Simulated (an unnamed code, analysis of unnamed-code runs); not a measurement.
# U centre (hydride ion on a halide site) in LiF: local vibrational mode, HSE06

Aim: the local vibrational mode of the U centre (hydride ion on a halide site) in LiF, to be set beside the measurement. Set-up: HSE06, 32-site cell, PBE lattice, 420 eV, k: the zone centre alone, anharmonic cut. The model is a cell of 32 host atoms with 1 F taken out and 1 H put in. The frequencies come from force constants among the defect atom and its neighbours, with the masses of the isotopes named. Exact exchange opens the gap, stiffens bonds and lessens the self-interaction error, at many times the cost.

What was measured. Threefold local mode of H-: 1024 cm⁻¹, by infrared absorption (4.2-77 K) (quoted in “Electronic Absorption and Internal and External Vibrational Data of Atomic and Molecular Ions Doped in Alkali Halide Crystals (NSRDS-NBS 52)”, 1974, S. C. Jain, A. V. R. Warrier, S. K. Agarwal, quoting earlier work (1969)). Threefold local mode of D-: 746 cm⁻¹, by infrared absorption (4.2-77 K) (quoted in “Electronic Absorption and Internal and External Vibrational Data of Atomic and Molecular Ions Doped in Alkali Halide Crystals (NSRDS-NBS 52)”, 1974, S. C. Jain, A. V. R. Warrier, S. K. Agarwal, quoting earlier work (1969)).

Program: the unnamed code. Level of theory: plane-wave PAW DFT, HSE06; relaxation of all atoms of a defect supercell. Results are calculated unless marked as measured.

**1. The starting structure**

The cell holds 32 atoms: 16 Li, 15 F and 1 H. Cell: a = 7.044 Å, b = 7.044 Å, c = 7.044 Å, α = 109.5°, β = 109.5°, γ = 109.5°. It derives from LiF (space group Fm-3m). Nearest the centre at fractional (0.500, 0.500, 0.500): H27 at 0.00 Å, Li7 at 2.03 Å, Li12 at 2.03 Å, Li6 at 2.03 Å, Li16 at 2.03 Å, Li15 at 2.03 Å, Li10 at 2.03 Å, F30 at 2.88 Å.

The host's primitive cell comes from a first run (plane-wave PAW DFT, PBE; relaxation of the host's cell and atoms): vectors of 2.876, 2.876 and 2.876 Å. That is 8.41 Å³ an atom, 2.9 % over the diffraction cell's volume. The supercell is built on it.

**2. Relaxation, charge 0**

Every later number rests on the structure around the defect, so the atoms are relaxed at the host's lattice first.

File relax/input.yaml:

```yaml
relax:
  f_tol: 0.01
  max_steps: 80
  escape_saddle: false
crystal:
  lattice:
    - [-4.06712875, 4.06712875, 4.06712875]
    - [4.06712875, -4.06712875, 4.06712875]
    - [4.06712875, 4.06712875, -4.06712875]
  atoms:
    - { symbol: Li, position: [0.0, 0.0, 0.0] }
    - { symbol: Li, position: [0.0, 0.25, 0.75] }
    - { symbol: Li, position: [0.0, 0.5, 0.5] }
    - { symbol: Li, position: [0.0, 0.75, 0.25] }
    - { symbol: Li, position: [0.25, 0.0, 0.75] }
    - { symbol: Li, position: [0.25, 0.25, 0.5] }
    - { symbol: Li, position: [0.25, 0.5, 0.25] }
    - { symbol: Li, position: [0.25, 0.75, 0.0] }
    - { symbol: Li, position: [0.5, 0.0, 0.5] }
    - { symbol: Li, position: [0.5, 0.25, 0.25] }
    - { symbol: Li, position: [0.5, 0.5, 0.0] }
    - { symbol: Li, position: [0.5, 0.75, 0.75] }
    - { symbol: Li, position: [0.75, 0.0, 0.25] }
    - { symbol: Li, position: [0.75, 0.25, 0.0] }
    - { symbol: Li, position: [0.75, 0.5, 0.75] }
    - { symbol: Li, position: [0.75, 0.75, 0.5] }
    - { symbol: F, position: [0.0, 0.0, 0.5] }
    - { symbol: F, position: [0.0, 0.25, 0.25] }
    - { symbol: F, position: [0.0, 0.5, 0.0] }
    - { symbol: F, position: [0.0, 0.75, 0.75] }
    - { symbol: F, position: [0.25, 0.0, 0.25] }
    - { symbol: F, position: [0.25, 0.25, 0.0] }
    - { symbol: F, position: [0.25, 0.5, 0.75] }
    - { symbol: F, position: [0.25, 0.75, 0.5] }
    - { symbol: F, position: [0.5, 0.0, 0.0] }
    - { symbol: F, position: [0.5, 0.25, 0.75] }
    - { symbol: H, position: [0.5, 0.5, 0.5] }
    - { symbol: F, position: [0.5, 0.75, 0.25] }
    - { symbol: F, position: [0.75, 0.0, 0.75] }
    - { symbol: F, position: [0.75, 0.25, 0.5] }
    - { symbol: F, position: [0.75, 0.5, 0.25] }
    - { symbol: F, position: [0.75, 0.75, 0.0] }
basis:
  ecutwfc: 420
  xc_grid: 2
hamiltonian:
  xc: hse06
kpoints:
  mp_grid: { grid: [1, 1, 1] }
scf:
  occupations: { method: fermi_dirac, width: 0.01 }
  max_iter: 120
output:
  forces: true
checkpoint:
  write: "../relax.run"
  compress: false
  write_wavefunctions: true
  write_every: 100000
```

Started as:

```sh
> dft run input.yaml --threads 2 --pin off --max-ram 3768MiB --backend cpu --events-out ev --progress --plain --runs-dir out
```

Numbers of over 12 decimals in the logs are rounded to 6 here.

The log of the run:

```text
[... repeated set-up lines and file paths are left out, and long positions are rounded to six places ...]
exact exchange: scf.exx.singularity resolves to wigner_seitz, which cuts the screened interaction at the faces of the exchange supercell's Wigner-Seitz cell, so that each pair interacts once, at the shortest of its separations (the periodic images that this [...]
Engine: dft, x86_64-unknown-linux-gnu
Pseudopotentials: kind: paw
Pseudopotential: Li, paw, valence charge 3, recommended cutoff 420 eV (normal), Li.paw
Pseudopotential: F, paw, valence charge 7, recommended cutoff 420 eV (normal), F.paw
Pseudopotential: H, paw, valence charge 1, recommended cutoff 420 eV (normal), H.paw
Functional definition: HSE06
  parameter a = 0.25
  parameter omega = 0.11/bohr
  exchange = pbe_x - a*pbe_x_sr(omega) + a*exact_x_sr(omega)
  correlation = pbe_c
Crystal: 32 atoms, lattice volume = 269.106 Å³
Basis set: ecut = 420 eV, 5281 PW (Γ), exchange–correlation on 96×96×96 points (8 copies of the dense FFT grid, shifted against one another)
Bands: 109, of which v1, the nominal top of the filled ones, is band 77 counted from 1 (76 counted from 0)
Symmetry: 48 space group operations
Space group: Im-3m (ITA 229), of the structure as read, at distance tolerance 6.5e-5 Å
k-points: 1
Non-local potential: Li, projectors of the file, l = 0: 3, l = 1: 2, l = 2: 1
Non-local potential: F, projectors of the file, l = 0: 2, l = 1: 2, l = 2: 1
Non-local potential: H, projectors of the file, l = 0: 2, l = 1: 1
PAW form: soft (Blöchl's): semilocal exchange-correlation on the pseudo side does not see the compensation charge
PAW frozen core: F, regenerated for the run's functional, and the local potential with it (the file was generated under x = pbe(κ = 0.804, μ = 0.219515), c = pbe(β = 0.066725))
PAW one-centre angular grid: Li, 110 points (default); XC on 96 Gauss nodes
PAW one-centre angular grid: F, 110 points (default); XC on 64 Gauss nodes
PAW one-centre angular grid: H, 110 points (default); XC on 64 Gauss nodes
Initial density: superposition of atomic densities (neutral atoms: chi_scale 0, normalization atom), corrected by the library's trained network
Initial wavefunctions: pseudopotential atomic-orbital guess
Functional: x = pbe(κ = 0.804, μ = 0.219515), c = pbe(β = 0.066725), warm-up for x = pbe(κ = 0.804, μ = 0.219515) + 0.25 (exact − pbe) at short range (hse, ω = 0.207870 Å⁻¹), c = pbe(β = 0.066725); [...]
SCF iter   1: F=—  HF=-15463.770711 eV  |F-HF|=—  |Δ(HF+E_count)|=         —  Δρ=1.00e-3  dr2=2.04e-3  ethr=1.77e-3  ⟨swp⟩=8.0  Hψ=491  notcnv=0
preconditioner: auto → none  [insulator: Δε(μ)=7.198 eV  Ē_g=19.455 eV  σ=0.010 eV  W_gap=1.00  n_scr=78 (ndim 8)  ℏωp=25.0 eV  f_vac=0.000  D(μ)=0.00/eV (n_scr^D=0)]
SCF iter   2: F=—  HF=-15463.772320 eV  |F-HF|=—  |Δ(HF+E_count)|=   1.61e-3  Δρ=3.74e-4  dr2=2.23e-4  ethr=1.32e-6  ⟨swp⟩=12.0  Hψ=367  notcnv=0
iter 3 solved again at ethr=6.47e-9 eV; its pass at ethr=1.45e-7 eV (dr2=9.96e-6 eV) is discarded
SCF iter   3: F=—  HF=-15463.772868 eV  |F-HF|=—  |Δ(HF+E_count)|=   5.48e-4  Δρ=8.49e-5  dr2=9.76e-6  ethr=6.47e-9  ⟨swp⟩=3.0  Hψ=451  notcnv=0
SCF iter   4: F=—  HF=-15463.772914 eV  |F-HF|=—  |Δ(HF+E_count)|=   4.63e-5  Δρ=2.09e-5  dr2=7.24e-7  ethr=6.34e-9  ⟨swp⟩=3.0  Hψ=228  notcnv=0
SCF iter   5: F=-15463.772915 eV  HF=-15463.772915 eV  |F-HF|=7.98e-8  |Δ(HF+E_count)|=   1.09e-6  Δρ=5.10e-6  dr2=4.04e-8  ethr=4.70e-10  ⟨swp⟩=4.0  Hψ=253  notcnv=0
SCF 1 converged in 5 iterations: F = -15463.772915 eV  dr2 = 4.04e-8
  greatest PAW one-centre occupation: 1.000 electrons in one spin orbital (limit 2), on the Li atom at site 13 (counted from 0), in its partial waves of l = 0
Initial density: handed on by an earlier stage of this run
Initial wavefunctions: those handed on with the density
Functional: x = pbe(κ = 0.804, μ = 0.219515) + 0.25 (exact − pbe) at short range (hse, ω = 0.207870 Å⁻¹), c = pbe(β = 0.066725); HSE06 as pw.x's `hse` composes it (authors' and Libxc's form: `xc: wpbeh`)
Exchange kernel: α = 0.2500, screened, ω = 0.2079 Å⁻¹, Wigner–Seitz truncation, v(0) = 647.5240 eV·Å³, q-mesh 1×1×1, nearest image of the exchange supercell L = 7.04 Å, pair-density grid 30×30×30, without the augmentation charges, whose exchange is taken in [...]
Frozen-core exchange: fock
iter 1 solved again at ethr=6.97e-5 eV; its pass at ethr=1.00e-1 eV (dr2=1.07e-1 eV) is discarded
SCF iter   1: F=—  HF=-15463.062947 eV  |F-HF|=—  |Δ(HF+E_count)|=         —  Δρ=7.97e-3  dr2=1.69e-1  ethr=6.97e-5  ⟨swp⟩=4.0  Hψ=524  notcnv=0
SCF iter   2: F=—  HF=-15463.016784 eV  |F-HF|=—  |Δ(HF+E_count)|=   4.62e-2  Δρ=5.06e-3  dr2=1.98e-2  ethr=6.97e-5  ⟨swp⟩=4.0  Hψ=287  notcnv=0
SCF iter   3: F=—  HF=-15463.046175 eV  |F-HF|=—  |Δ(HF+E_count)|=   2.94e-2  Δρ=2.03e-3  dr2=7.12e-3  ethr=1.09e-5  ⟨swp⟩=4.0  Hψ=241  notcnv=0
SCF iter   4: F=—  HF=-15463.043980 eV  |F-HF|=—  |Δ(HF+E_count)|=   2.20e-3  Δρ=6.49e-4  dr2=8.35e-4  ethr=4.50e-6  ⟨swp⟩=2.0  Hψ=214  notcnv=0
SCF iter   5: F=—  HF=-15463.043810 eV  |F-HF|=—  |Δ(HF+E_count)|=   1.69e-4  Δρ=5.95e-5  dr2=1.02e-4  ethr=4.14e-7  ⟨swp⟩=3.0  Hψ=212  notcnv=0
SCF iter   6: F=—  HF=-15463.044464 eV  |F-HF|=—  |Δ(HF+E_count)|=   6.54e-4  Δρ=3.02e-4  dr2=1.58e-4  ethr=1.61e-9  ⟨swp⟩=5.0  Hψ=345  notcnv=0
SCF iter   7: F=-15463.044372 eV  HF=-15463.044412 eV  |F-HF|=3.94e-5  |Δ(HF+E_count)|=   5.27e-5  Δρ=1.12e-5  dr2=3.40e-6  ethr=1.61e-9  ⟨swp⟩=4.0  Hψ=293  notcnv=0
SCF 2 stopped early in 7 iterations: F = -15463.044372 eV  dr2 = 3.40e-6
  Residual-converged pass: ⟨swp⟩=3.0  Hψ=187  notcnv=0  max |occ|·‖R‖ = 6.5e-6 eV (tolerance 6.7e-6 eV)  dr2=3.39e-6  dr2_onsite=1.13e-8  max |Δocc| = 0.0e0
hybrid outer 1: dexx = +3.991e-2 eV, tail = 6.52e-5 eV
SCF iter   1: F=—  HF=-15463.045398 eV  |F-HF|=—  |Δ(HF+E_count)|=         —  Δρ=6.11e-5  dr2=6.89e-6  ethr=2.12e-7  ⟨swp⟩=4.0  Hψ=294  notcnv=0
SCF iter   2: F=—  HF=-15463.045397 eV  |F-HF|=—  |Δ(HF+E_count)|=   1.60e-6  Δρ=1.68e-5  dr2=2.23e-7  ethr=3.84e-9  ⟨swp⟩=4.0  Hψ=221  notcnv=0
SCF iter   3: F=-15463.045397 eV  HF=-15463.045397 eV  |F-HF|=8.04e-8  |Δ(HF+E_count)|=   7.94e-7  Δρ=7.92e-6  dr2=8.75e-8  ethr=7.77e-11  ⟨swp⟩=4.0  Hψ=270  notcnv=0
SCF 3 converged in 3 iterations: F = -15463.045397 eV  dr2 = 8.75e-8
  Residual-converged pass: ⟨swp⟩=3.0  Hψ=166  notcnv=0  max |occ|·‖R‖ = 2.5e-6 eV (tolerance 3.6e-6 eV)  dr2=8.78e-8  dr2_onsite=1.22e-8  max |Δocc| = 0.0e0
hybrid outer 2: dexx = +9.151e-7 eV, tail = 2.18e-7 eV, Δε = 8.66e-4 eV (about 5.14e-5 eV left of the loop's levels), ΔF = 4.66e-4 eV/Å (tail 4.26e-4)
relax step   1: F+E_penalty+E_count = -15463.04539755 eV  Δ(F+E_penalty+E_count) = +0.000e0 eV  max|allowed force component| = 1.022e-1 eV/Å  Δτ_max = 0.0000 Å  (15 SCF iters, accepted)
[... the SCF cycles and remarks between the steps are left out from here to the last step ...]
relax step   2: F+E_penalty+E_count = -15463.04940798 eV  Δ(F+E_penalty+E_count) = -4.010e-3 eV  max|allowed force component| = 4.961e-2 eV/Å  Δτ_max = 0.0087 Å  (7 SCF iters, dr2 threshold 6.53e-7 eV, accepted)
relax step   3: F+E_penalty+E_count = -15463.05108797 eV  Δ(F+E_penalty+E_count) = -1.680e-3 eV  max|allowed force component| = 3.194e-3 eV/Å  Δτ_max = 0.0102 Å  (11 SCF iters, dr2 threshold 1.54e-7 eV, accepted)
iter 1 solved again at ethr=8.46e-12 eV; its pass at ethr=1.00e-1 eV (dr2=1.30e-8 eV) is discarded
SCF iter   1: F=—  HF=-15463.051088 eV  |F-HF|=—  |Δ(HF+E_count)|=         —  Δρ=5.07e-6  dr2=1.50e-8  ethr=8.46e-12  ⟨swp⟩=6.0  Hψ=394  notcnv=0
SCF iter   2: F=-15463.051088 eV  HF=-15463.051088 eV  |F-HF|=2.90e-9  |Δ(HF+E_count)|=   7.80e-9  Δρ=2.46e-6  dr2=4.41e-9  ethr=8.46e-12  ⟨swp⟩=2.0  Hψ=186  notcnv=0
SCF 9 converged in 2 iterations: F = -15463.051088 eV  dr2 = 4.41e-9
  Residual-converged pass: ⟨swp⟩=2.0  Hψ=176  notcnv=0  max |occ|·‖R‖ = 1.9e-6 eV (tolerance 6.7e-6 eV)  dr2=4.42e-9  dr2_onsite=6.57e-11  max |Δocc| = 0.0e0
hybrid outer 1: dexx = +3.820e-11 eV, tail = 6.25e-9 eV
SCF iter   1: F=—  HF=-15463.051088 eV  |F-HF|=—  |Δ(HF+E_count)|=         —  Δρ=2.46e-6  dr2=3.09e-9  ethr=2.89e-11  ⟨swp⟩=5.0  Hψ=221  notcnv=0
SCF iter   2: F=-15463.051088 eV  HF=-15463.051088 eV  |F-HF|=8.22e-10  |Δ(HF+E_count)|=   2.27e-9  Δρ=1.21e-6  dr2=7.30e-10  ethr=2.01e-12  ⟨swp⟩=2.0  Hψ=186  notcnv=0
SCF 10 converged in 2 iterations: F = -15463.051088 eV  dr2 = 7.30e-10
  Residual-converged pass: ⟨swp⟩=2.0  Hψ=183  notcnv=0  max |occ|·‖R‖ = 6.5e-7 eV (tolerance 1.4e-6 eV)  dr2=7.36e-10  dr2_onsite=1.60e-11  max |Δocc| = 0.0e0
hybrid outer 2: dexx = +8.868e-12 eV, tail = 1.49e-9 eV, Δε = 9.64e-6 eV (about 3.69e-5 eV left of the loop's levels), ΔF = 7.75e-6 eV/Å (tail 3.73e-5)
relax step   4: F+E_penalty+E_count = -15463.05108798 eV  Δ(F+E_penalty+E_count) = -1.091e-9 eV  max|allowed force component| = 3.116e-3 eV/Å  Δτ_max = 0.0000 Å  (4 SCF iters, accepted)
hybrid SCF converged: 2 outer / 4 inner (+0 warm-up), last move |dexx| = 8.87e-12 eV, tail = 1.49e-9 eV
Stability not checked: this state was not tested for a lower state beside it, because the functional holds exact exchange (a hybrid, or Hartree-Fock), whose exchange loop this test does not read (fock_operator; see scf.lower_state_search)
Free energy (F): -15463.051088 eV
Harris-Foulkes:  -15463.051088 eV  (|F-HF|=8.22e-10)
Internal energy: -15463.051088 eV  (E = F + TS)
E sigma→0 (E₀):  -15463.051088 eV
Fermi energy:    5.969361 eV
--- Per-component energies (eV) ---
  E_band       = -2289.295227
  E_kinetic    = 3517.709163
  E_local      = -10234.447481  (includes V_loc(G=0)·N_el)
  E_nonlocal   = 552.275313
  E_hartree    = 3636.219614
  E_xc         = -1121.513251
  E_vxc        = -1426.262180  (∫ρ·V_xc dr)
  E_exx        = -588.423174  (= α·E_x^exact, valence–valence)
  E_paw        = -3039.042262  (= ΣΔE_a)
  E_vpaw       = -794.195126  (= ΣTr[D̂ρ^β])
  E_aug_tail   = 0.032365  (compensation charges beyond the density's cutoff)
  E_ewald      = -8185.408409
  E_core_change = -0.452968  (= ΣΔE_core)
  E_smearing   = -0.000000  (= −TS)
  E_closure    = 0.000002  (closes the sum)
  Σ components = -15463.051088   (vs F -15463.051088, Δ=1.82e-12)
--- Forces (eV/Å), atoms counted from 1 ---
  atom   1  Li     0.00000000    -0.00000000     0.00000000
  atom   2  Li    -0.00000000     0.00000000     0.00000000
  atom   3  Li    -0.00000000     0.00000000    -0.00000000
  atom   4  Li     0.00000000     0.00000000    -0.00000000
  atom   5  Li    -0.00000000     0.00000000     0.00000000
  atom   6  Li     0.00000000    -0.00000000    -0.00076120
  atom   7  Li     0.00000000    -0.00076120     0.00000000
  atom   8  Li    -0.00000000    -0.00000000     0.00000000
  atom   9  Li    -0.00000000     0.00000000     0.00000000
  atom  10  Li    -0.00076120    -0.00000000     0.00000000
  atom  11  Li    -0.00000000    -0.00000000    -0.00000000
  atom  12  Li     0.00076120    -0.00000000     0.00000000
  atom  13  Li    -0.00000000     0.00000000    -0.00000000
  atom  14  Li    -0.00000000     0.00000000     0.00000000
  atom  15  Li     0.00000000     0.00076120    -0.00000000
  atom  16  Li     0.00000000     0.00000000     0.00076120
  atom  17  F     -0.00000000     0.00000000    -0.00000000
  atom  18  F      0.00000000    -0.00311553    -0.00311553
  atom  19  F     -0.00000000     0.00000000    -0.00000000
  atom  20  F      0.00000000     0.00311553     0.00311553
  atom  21  F     -0.00311553     0.00000000    -0.00311553
  atom  22  F     -0.00311553    -0.00311553     0.00000000
  atom  23  F      0.00311553    -0.00000000    -0.00311553
  atom  24  F      0.00311553    -0.00311553     0.00000000
  atom  25  F      0.00000000     0.00000000    -0.00000000
  atom  26  F      0.00000000     0.00311553    -0.00311553
  atom  27  H     -0.00000000     0.00000000    -0.00000000
  atom  28  F      0.00000000    -0.00311553     0.00311553
  atom  29  F      0.00311553    -0.00000000     0.00311553
  atom  30  F     -0.00311553     0.00311553    -0.00000000
  atom  31  F     -0.00311553     0.00000000     0.00311553
  atom  32  F      0.00311553     0.00311553     0.00000000
  max |Σ_I F_I| component: 2.17e-18 eV/Å
--- Band table (eV) ---
  k-point 0: bands = ["-44.2007", "-44.1680", "-44.1680", "-44.1680", [... 91 left out ...] "16.5652", "16.8317", "16.8317", "16.8317"]
  guard bands above this table: 10 of the run's 109 bands. The solve was not asked for them (output.publish_guard_bands: true or output.eigenvalues: true publishes all)
--- Relaxed structure (4 steps of the walk, 4 accepted, 0 SCFs on fresh bases) ---
  F+E_penalty+E_count = -15463.05108798 eV   max|allowed force component| = 3.116e-3 eV/Å
  atoms:
    - { symbol: Li, position: [0, 0, 0] }
    - { symbol: Li, position: [0.0, 0.25, 0.75] }
    - { symbol: Li, position: [0, 0.5, 0.5] }
    - { symbol: Li, position: [0.0, 0.75, 0.25] }
    - { symbol: Li, position: [0.25, 0.0, 0.75] }
    - { symbol: Li, position: [0.247668, 0.247668, 0.5] }
    - { symbol: Li, position: [0.247668, 0.5, 0.247668] }
    - { symbol: Li, position: [0.25, 0.75, 0.0] }
    - { symbol: Li, position: [0.5, 0, 0.5] }
    - { symbol: Li, position: [0.5, 0.247668, 0.247668] }
    - { symbol: Li, position: [0.5, 0.5, 0] }
    - { symbol: Li, position: [0.5, 0.752332, 0.752332] }
    - { symbol: Li, position: [0.75, 0.0, 0.25] }
    - { symbol: Li, position: [0.75, 0.25, 0.0] }
    - { symbol: Li, position: [0.752332, 0.5, 0.752332] }
    - { symbol: Li, position: [0.752332, 0.752332, 0.5] }
    - { symbol: F, position: [0.0, 0.0, 0.5] }
    - { symbol: F, position: [-0.000379, 0.249810, 0.249810] }
    - { symbol: F, position: [0.0, 0.5, 0.0] }
    - { symbol: F, position: [0.000379, 0.750190, 0.750190] }
    - { symbol: F, position: [0.249810, -0.000379, 0.249810] }
    - { symbol: F, position: [0.249810, 0.249810, -0.000379] }
    - { symbol: F, position: [0.249810, 0.5, 0.750190] }
    - { symbol: F, position: [0.249810, 0.750190, 0.5] }
    - { symbol: F, position: [0.5, 0.0, 0.0] }
    - { symbol: F, position: [0.5, 0.249810, 0.750190] }
    - { symbol: H, position: [0.5, 0.5, 0.5] }
    - { symbol: F, position: [0.5, 0.750190, 0.249810] }
    - { symbol: F, position: [0.750190, 0.000379, 0.750190] }
    - { symbol: F, position: [0.750190, 0.249810, 0.5] }
    - { symbol: F, position: [0.750190, 0.5, 0.249810] }
    - { symbol: F, position: [0.750190, 0.750190, 0.000379] }
```

Run time: 32 s. Hardware: 2 threads of AMD EPYC 7B13 (Zen 3), shared host; peak memory 0.65 GiB; 59 s of CPU time.

The steps of the relaxation:

| step | energy less that of the first step (eV) | largest force component (eV/Å) |
| --- | --- | --- |
| 1 | 0.0000 | 0.1022 |
| 2 | -0.0040 | 0.0496 |
| 3 | -0.0057 | 0.0032 |
| 4 | -0.0057 | 0.0031 |

The run keeps the 48 symmetry operations that it works with, so distortions that break them were not tested.

The atoms that moved most (Å):

| atom | dx | dy | dz | length |
| --- | --- | --- | --- | --- |
| Li16 | 0.000 | 0.000 | 0.019 | 0.019 |
| Li15 | 0.000 | 0.019 | 0.000 | 0.019 |
| Li12 | 0.019 | 0.000 | 0.000 | 0.019 |
| Li7 | 0.000 | -0.019 | 0.000 | 0.019 |
| Li10 | -0.019 | 0.000 | 0.000 | 0.019 |
| Li6 | 0.000 | 0.000 | -0.019 | 0.019 |

Final coordinates:

```xyz
32
Lattice="-4.0671 4.0671 4.0671 4.0671 -4.0671 4.0671 4.0671 4.0671 -4.0671" Properties=species:S:1:pos:R:3 pbc="T T T"
Li    0.0000    0.0000    0.0000
Li    4.0671    2.0336   -2.0336
Li    4.0671    0.0000    0.0000
Li    4.0671   -2.0336    2.0336
Li    2.0336    4.0671   -2.0336
Li    2.0336    2.0336   -0.0190
Li    2.0336   -0.0190    2.0336
Li    2.0336   -2.0336    4.0671
Li    0.0000    4.0671    0.0000
Li   -0.0190    2.0336    2.0336
Li    0.0000    0.0000    4.0671
Li    4.0861    2.0336    2.0336
Li   -2.0336    4.0671    2.0336
Li   -2.0336    2.0336    4.0671
Li    2.0336    4.0861    2.0336
Li    2.0336    2.0336    4.0861
F     2.0336    2.0336   -2.0336
F     2.0336   -0.0015   -0.0015
F     2.0336   -2.0336    2.0336
F     6.1007    0.0015    0.0015
F    -0.0015    2.0336   -0.0015
F    -0.0015   -0.0015    2.0336
F     4.0687    2.0336   -0.0015
F     4.0687   -0.0015    2.0336
F    -2.0336    2.0336    2.0336
F     2.0336    4.0687   -0.0015
H     2.0336    2.0336    2.0336
F     2.0336   -0.0015    4.0687
F     0.0015    6.1007    0.0015
F    -0.0015    4.0687    2.0336
F    -0.0015    2.0336    4.0687
F     0.0015    0.0015    6.1007
```

Neighbours of H27 at the end:

| atom | distance (Å) |
| --- | --- |
| Li7 | 2.053 |
| Li10 | 2.053 |
| Li6 | 2.053 |
| Li16 | 2.053 |
| Li15 | 2.053 |
| Li12 | 2.053 |
| F22 | 2.878 |
| F21 | 2.878 |
| F29 | 2.878 |
| F32 | 2.878 |
| F23 | 2.878 |
| F20 | 2.878 |
| F18 | 2.878 |
| F28 | 2.878 |
| F30 | 2.878 |
| F31 | 2.878 |

Read from the output:

```
free energy : -15463.0511 eV
```

From the first step to the last the energy fell by 0.006 eV, and the largest move was 0.019 Å (Li12 and 5 other atoms alike).

[end of part 1 of 2]

[Logs are printed without paths, hosts, clocks, repeated set-up lines and the standing remarks that a program may print on its own settings, such as how far it seeks lower states.]

[Hosts, paths, dates, database ids (printed as entryN), source tags and the programs' standing remarks are cut or masked in the printed files.]

[For some hosts the program warned that the k-mesh of the response run may be too coarse for force constants and the static dielectric constant; such warnings are not shown here.]
